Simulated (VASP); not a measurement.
## Which phase of TiO2 is lowest?

Which of 6 structures of TiO2 is lowest in energy, and does the functional change the order? Phases are named by their space groups. The structure below is that of the Pbca phase.

Method: LDA, no spin polarisation; plane waves and PAW (Ti_sv, O), in the first sound run; inputs show where later runs differ, in VASP 6.6.1.

### 1. Starting point

The structure is orthorhombic, space group Pbca (No. 61). Conventional cell: a = 5.145 Å, b = 9.185 Å, c = 5.447 Å, α = 90.00°, β = 90.00°, γ = 90.00°. Nearest to Ti lie 6 O at 1.92 to 1.99 Å. Nearest to O lie 3 Ti at 1.96 to 1.99 Å. Nearest to O lie 3 Ti at 1.92 to 1.95 Å. Farther neighbours and most contacts between anions are not listed.

### 2. Relax the crystal, LDA

One member in full, the Pbca phase: cell and atoms relax with the symmetry of the start.

This step took 2 runs, an earlier one stopped by its limit of time or steps; the last is shown.

Level: LDA, no spin polarisation; plane waves and PAW (Ti_sv, O).

INCAR reads:

```
SYSTEM = TiO2
PREC = Accurate
ENCUT = 520
EDIFF = 1E-06
NELM = 120
ISMEAR = 0
SIGMA = 0.02
LREAL = Auto
ALGO = Normal
GGA = CA
NBANDS = 120
LASPH = .TRUE.
LORBIT = 11
LWAVE = .FALSE.
LCHARG = .FALSE.
KPAR = 4
IBRION = 2
NSW = 60
ISIF = 3
EDIFFG = -0.01
POTIM = 0.4
```

POSCAR reads:

```
TiO2
1.0
    5.0853565944      0.0000000000      0.0000000000
    0.0000000000      9.0995237231      0.0000000000
    0.0000000000      0.0000000000      5.3975611510
Ti O
8 16
Direct
    0.1385831880      0.1288921091      0.9023297616
    0.6385831880      0.3711078909      0.0976702384
    0.8614168120      0.6288921091      0.5976702384
    0.3614168120      0.8711078909      0.4023297616
    0.8614168120      0.8711078909      0.0976702384
    0.3614168120      0.6288921091      0.9023297616
    0.1385831880      0.3711078909      0.4023297616
    0.6385831880      0.1288921091      0.5976702384
    0.4655953456      0.2302148151      0.8904499339
    0.9655953456      0.2697851849      0.1095500661
    0.5344046544      0.7302148151      0.6095500661
    0.0344046544      0.7697851849      0.3904499339
    0.5344046544      0.7697851849      0.1095500661
    0.0344046544      0.7302148151      0.8904499339
    0.4655953456      0.2697851849      0.3904499339
    0.9655953456      0.2302148151      0.6095500661
    0.8151833222      0.0104645402      0.8512401812
    0.3151833222      0.4895354598      0.1487598188
    0.1848166778      0.5104645402      0.6487598188
    0.6848166778      0.9895354598      0.3512401812
    0.1848166778      0.9895354598      0.1487598188
    0.6848166778      0.5104645402      0.8512401812
    0.8151833222      0.4895354598      0.3512401812
    0.3151833222      0.0104645402      0.6487598188
```

KPOINTS reads:

```
Automatic mesh
0
Gamma
5 3 5
0 0 0
```

Potentials, in the order of the species: Ti_sv and O (LDA family, release 64).

Started as:

```
> mpirun -np 4 vasp_std
```

The log of the run:

```text
[banner, memory and clock lines left out]
running    4 mpi-ranks, on    1 nodes
[...]
LDA part: xc-table for (Slater(with rela. corr.)+CA(PZ))
 , standard interpolation
 POSCAR, INCAR and KPOINTS ok, starting setup
[...]
entering main loop
       N       E                     dE             d eps       ncg     rms          rms(c)
DAV:   1     0.318881441579E+04    0.31888E+04   -0.92553E+04  4320   0.191E+03
DAV:   2     0.411581960826E+03   -0.27772E+04   -0.26247E+04  4320   0.605E+02
DAV:   3    -0.241259416008E+03   -0.65284E+03   -0.62775E+03  5064   0.258E+02
DAV:   4    -0.297239656299E+03   -0.55980E+02   -0.55757E+02  6160   0.824E+01
[...]
DAV:  14    -0.235346853050E+03   -0.69090E-05   -0.15854E-04  6680   0.516E-02    0.140E-02
DAV:  15    -0.235346852361E+03    0.68896E-06   -0.17403E-05  5656   0.155E-02    0.709E-03
DAV:  16    -0.235346852257E+03    0.10356E-06   -0.19698E-06  3056   0.763E-03
   1 F= -.23534685E+03 E0= -.23534685E+03  d E =-.235347E+03
[... from here on, the cycles between the ionic steps are left out ...]
   2 F= -.23534694E+03 E0= -.23534694E+03  d E =-.866249E-04
   3 F= -.23534694E+03 E0= -.23534694E+03  d E =-.872152E-04
   4 F= -.23534700E+03 E0= -.23534700E+03  d E =-.643221E-04
   5 F= -.23534706E+03 E0= -.23534706E+03  d E =-.119257E-03
   6 F= -.23534708E+03 E0= -.23534708E+03  d E =-.186726E-04
 trial-energy change:   -0.000019  1 .order   -0.000036   -0.000052   -0.000020
 step:   1.4059(harm=  1.4059)  dis= 0.00051  next Energy=  -235.347101 (dE=-0.420E-04)
 reached required accuracy - stopping structural energy minimisation
```

It took 9.8 min on 4 MPI ranks of Intel Xeon Platinum 8488C (Sapphire Rapids), shared host; peak memory 1.9 GiB; 39 min of CPU time.

The logs omit lines about the potential files and the build; timing stands in the text.

Parts of OUTCAR (step 2):

```text
  Total       -0.0190762     -0.0035584      0.0880839      0.0000000      0.0000000      0.0000000
  in kB       -0.1223784     -0.0228278      0.5650781      0.0000000      0.0000000      0.0000000
  external PRESSURE =       0.1399573 kB  Pullay stress =       0.0000000 kB

 POSITION                                       TOTAL-FORCE (eV/Angst)
 -----------------------------------------------------------------------------------
      0.70729      1.17281      4.86765         0.000934      0.004629     -0.006886
      3.25059      3.37706      0.52799         0.000934     -0.004629      0.006886
      4.37930      5.72268      3.22581        -0.000934      0.004629      0.006886
      1.83600      7.92692      2.16983        -0.000934     -0.004629     -0.006886
      4.37930      7.92692      0.52799        -0.000934     -0.004629      0.006886
      1.83600      5.72268      4.86765        -0.000934      0.004629     -0.006886
      0.70729      3.37706      2.16983         0.000934     -0.004629     -0.006886
      3.25059      1.17281      3.22581         0.000934      0.004629      0.006886
      2.36846      2.09531      4.80469         0.002691      0.000292      0.000171
      4.91176      2.45456      0.59095         0.002691     -0.000292     -0.000171
      2.71813      6.64518      3.28877        -0.002691      0.000292     -0.000171
      0.17483      7.00442      2.10687        -0.002691     -0.000292      0.000171
      2.71813      7.00442      0.59095        -0.002691     -0.000292     -0.000171
      0.17483      6.64518      4.80469        -0.002691      0.000292      0.000171
[...]
-----------------------------------------------------------------------------------
    total drift:                               -0.000000      0.000000     -0.000000

  FREE ENERGIE OF THE ION-ELECTRON SYSTEM (eV)
  ---------------------------------------------------
  free  energy   TOTEN  =      -235.3470774019 eV

  energy  without entropy=     -235.3470774019  energy(sigma->0) =     -235.34707740

 reached required accuracy - stopping structural energy minimisation

[... 3 further parts left out ...]
[key lines of the parts left out:]
E-fermi :   4.2706
```

This run gave:

| Quantity | Value |
| --- | --- |
| energy(sigma→0) of the program | -235.3471 eV |
| stress, compression positive | xx, yy, zz -0.01, 0.00, 0.06 GPa |
| volume | 249.746 Å³ |
| ionic steps | 6 |

### 3. Energy at another level, r2SCAN

The relaxed cell is held, and its energy is taken at another level.

Level: r2SCAN, no spin polarisation; plane waves and PAW (Ti_sv, O).

INCAR reads:

```
SYSTEM = TiO2
PREC = Accurate
ENCUT = 520
EDIFF = 1E-06
NELM = 100
ISMEAR = 0
SIGMA = 0.02
LREAL = Auto
ALGO = Normal
METAGGA = R2SCAN
LASPH = .TRUE.
NBANDS = 120
LORBIT = 11
LWAVE = .FALSE.
LCHARG = .FALSE.
KPAR = 4
```

POSCAR reads:

```
TiO2
1.0
    5.0865912503      0.0000000000      0.0000000000
    0.0000000000      9.0997333810      0.0000000000
    0.0000000000      0.0000000000      5.3956421999
Ti O
8 16
Direct
    0.1390501772      0.1288841405      0.9021445649
    0.6390501772      0.3711158595      0.0978554351
    0.8609498228      0.6288841405      0.5978554351
    0.3609498228      0.8711158595      0.4021445649
    0.8609498228      0.8711158595      0.0978554351
    0.3609498228      0.6288841405      0.9021445649
    0.1390501772      0.3711158595      0.4021445649
    0.6390501772      0.1288841405      0.5978554351
    0.4656290892      0.2302604606      0.8904757285
    0.9656290892      0.2697395394      0.1095242715
    0.5343709108      0.7302604606      0.6095242715
    0.0343709108      0.7697395394      0.3904757285
    0.5343709108      0.7697395394      0.1095242715
    0.0343709108      0.7302604606      0.8904757285
    0.4656290892      0.2697395394      0.3904757285
    0.9656290892      0.2302604606      0.6095242715
    0.8150176361      0.0104565634      0.8513644209
    0.3150176361      0.4895434366      0.1486355791
    0.1849823639      0.5104565634      0.6486355791
    0.6849823639      0.9895434366      0.3513644209
    0.1849823639      0.9895434366      0.1486355791
    0.6849823639      0.5104565634      0.8513644209
    0.8150176361      0.4895434366      0.3513644209
    0.3150176361      0.0104565634      0.6486355791
```

KPOINTS is that of step 2.

Started as:

```
> mpirun -np 4 vasp_std
```

The log of the run:

```text
[banner, memory and clock lines left out]
running    4 mpi-ranks, on    1 nodes
[...]
|                                                                             |
|               ----> ADVICE to this user running VASP <----                  |
|                                                                             |
|     You enforced a specific xc type in the INCAR file but a different       |
|     [... a line on the potential file left out ...]
|     I HOPE YOU KNOW WHAT YOU ARE DOING!                                     |
|                                                                             |

 LDA part: xc-table for (None), standard interpolation
 POSCAR, INCAR and KPOINTS ok, starting setup
[...]
entering main loop
       N       E                     dE             d eps       ncg     rms          rms(c)
DAV:   1     0.248929133836E+04    0.24893E+04   -0.94306E+04  4320   0.195E+03
DAV:   2    -0.402770094840E+03   -0.28921E+04   -0.27379E+04  4328   0.626E+02
DAV:   3    -0.108048206955E+04   -0.67771E+03   -0.65353E+03  5056   0.268E+02
DAV:   4    -0.114140774036E+04   -0.60926E+02   -0.60723E+02  6504   0.860E+01
[...]
DAV:  16    -0.101830160448E+04    0.14126E-04   -0.75314E-05  5736   0.387E-02    0.120E-02
DAV:  17    -0.101830160591E+04   -0.14335E-05   -0.10859E-05  4784   0.160E-02    0.137E-02
DAV:  18    -0.101830160608E+04   -0.17116E-06   -0.29611E-06  3048   0.687E-03
   1 F= -.10183016E+04 E0= -.10183016E+04  d E =-.307453E-19
```

It took 9.2 min on 4 MPI ranks; peak memory 2.2 GiB.

OUTCAR, selected parts (step 3):

```text
  Total       13.7207207     12.9678925     13.1104166      0.0000000      0.0000000     -0.0000000
  in kB       88.0215185     83.1919556     84.1062797      0.0000000      0.0000000     -0.0000000
  external PRESSURE =      85.1065846 kB  Pullay stress =       0.0000000 kB

 POSITION                                       TOTAL-FORCE (eV/Angst)
 -----------------------------------------------------------------------------------
      0.70729      1.17281      4.86765        -0.000684      0.050160     -0.025764
      3.25059      3.37706      0.52799        -0.000684     -0.050160      0.025764
      4.37930      5.72268      3.22581         0.000684      0.050160      0.025764
      1.83600      7.92692      2.16983         0.000684     -0.050160     -0.025764
      4.37930      7.92692      0.52799         0.000684     -0.050160      0.025764
      1.83600      5.72268      4.86765         0.000684      0.050160     -0.025764
      0.70729      3.37706      2.16983        -0.000684     -0.050160     -0.025764
      3.25059      1.17281      3.22581        -0.000684      0.050160      0.025764
      2.36846      2.09531      4.80469         0.025141      0.061079     -0.049129
      4.91176      2.45456      0.59095         0.025141     -0.061079      0.049129
      2.71813      6.64518      3.28877        -0.025141      0.061079      0.049129
      0.17483      7.00442      2.10687        -0.025141     -0.061079     -0.049129
      2.71813      7.00442      0.59095        -0.025141     -0.061079      0.049129
      0.17483      6.64518      4.80469        -0.025141      0.061079     -0.049129
[...]
-----------------------------------------------------------------------------------
    total drift:                                0.000000      0.000000     -0.000000

  FREE ENERGIE OF THE ION-ELECTRON SYSTEM (eV)
  ---------------------------------------------------
  free  energy   TOTEN  =     -1018.3016060839 eV

  energy  without entropy=    -1018.3016060839  energy(sigma->0) =    -1018.30160608

[... 1 part as in an earlier step ...]

[... 2 further parts left out ...]
[key lines of the parts left out:]
E-fermi :   4.2890
```

This run gave:

- energy(sigma→0) of the program: -1018.3016 eV
- stress, compression positive: xx, yy, zz 8.80, 8.32, 8.41 GPa

The run ends at a pressure of 8.51 GPa, with forces up to 0.13 eV/Å.

[end of part 1 of 3]

[Lines on the potential files, build, host, timing and source positions are cut from VASP's logs without a mark.]

[Logs are printed without paths, hosts, clocks, repeated set-up lines and the standing remarks that a program may print on its own settings, such as how far it seeks lower states.]

[Hosts, paths, dates, database ids (printed as entryN), source tags and the programs' standing remarks are cut or masked in the printed files.]

[In band tables of VASP the shares of atoms and orbitals are scaled to a sum of 1 inside the atoms' spheres.]
